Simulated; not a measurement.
# Polymorphs of Cd₂P

Computed with DFT PBE, scalar-relativistic, plane waves, PAW. All cells share a 420 eV cutoff and Γ-centred k meshes spaced at most about 0.3 Å⁻¹ (about 0.25 or finer for metals, 2π included). No spin polarisation.

Formation energies are uncorrected and refer to the elements' standard structures at the same level. The references include black phosphorus.

All energies are static (0 K, no zero-point motion). Larger cells and other orderings weren't all tried, so the list isn't exhaustive. In R-3m, Fm-3m, P6/mmm an odd number of electrons in the primitive cell allows no gap without spin; a larger cell or a magnetic state could open one. The reference form of P is held partly by dispersion forces, which this level lacks.

Invented guesses were relaxed alike, and ends that match in structure were merged. ΔE counts from the first row. Coordination counts P atoms around Cd (those within 1.25 times the shortest such distance or 1.15 times the sum of covalent radii; a plus sign parts nearer from farther groups; the shortest distance is added where it is long for a bond; a slash parts the counts of unlike sites). The ends were matched against large subsets of the Crystallography Open Database and the Materials Project, so a missing match doesn't prove that a structure is unreported.

```tsv
#	reached from	type and space group	atoms	Å³/atom	coordination	ΔE (meV/atom)	gap on mesh (eV)	in databases
1	anti-cadmium chloride type (R-3m)	R-3m (No. 166)	3	23.0	Cd 3+1	0	0.00	no match
2	random cell	anti-fluorite, Fm-3m (No. 225)	3	23.6	Cd 4	35	0.00	no match
3	Cu2Sb type (P4/nmm)	P4/nmm (No. 129)	6	22.4	Cd 4/1+4	84	0.00	no match
4	Th2Ag type (I4/mcm)	I4/mcm (No. 140)	6	21.2	Cd 4 from 3.0 Å	134	0.00	no match
5	ThCu2 type (P6/mmm)	P6/mmm (No. 191)	3	21.3	Cd 6 from 3.3 Å	358	0.00	no match
```

The lowest: Space group R-3m (No. 166), trigonal, a = 4.310 Å, c = 12.866 Å. Cd has 3 P at 2.78 Å, 1 P at 3.05 Å, 3 Cd at 3.08 Å and 3 Cd at 3.51 Å; around P lie 6 Cd at 2.78 Å and 2 Cd at 3.05 Å. Its energy over the elements is +0.08 eV/atom. The separate elements lie lower, so it is unstable against them. An observed structure of this formula, if there is one, may be missing.

```
Cd P
1.0
     2.15483    1.24409    4.28870
    -2.15483    1.24409    4.28870
     0.00000   -2.48818    4.28870
Cd P
2 1
Direct
  0.76291 0.76291 0.76291
  0.23709 0.23709 0.23709
  0.00000 0.00000 0.00000
```

The second: Space group Fm-3m (No. 225), cubic, a = 6.562 Å. Cd has 4 P at 2.84 Å and 6 Cd at 3.28 Å; P has 8 Cd at 2.84 Å. Counting P atoms around Cd, the first has Cd 3+1 and the second has Cd 4. Cells relaxed within their symmetry can be saddle points.

```
CELL_PARAMETERS angstrom
0.00000 3.28123 3.28123
3.28123 0.00000 3.28123
3.28123 3.28123 0.00000
ATOMIC_POSITIONS crystal
Cd 0.25000 0.25000 0.25000
Cd 0.75000 0.75000 0.75000
P 0.50000 0.50000 0.50000
```

Some candidate types were left out of the draw beforehand, so a known form may be missing.
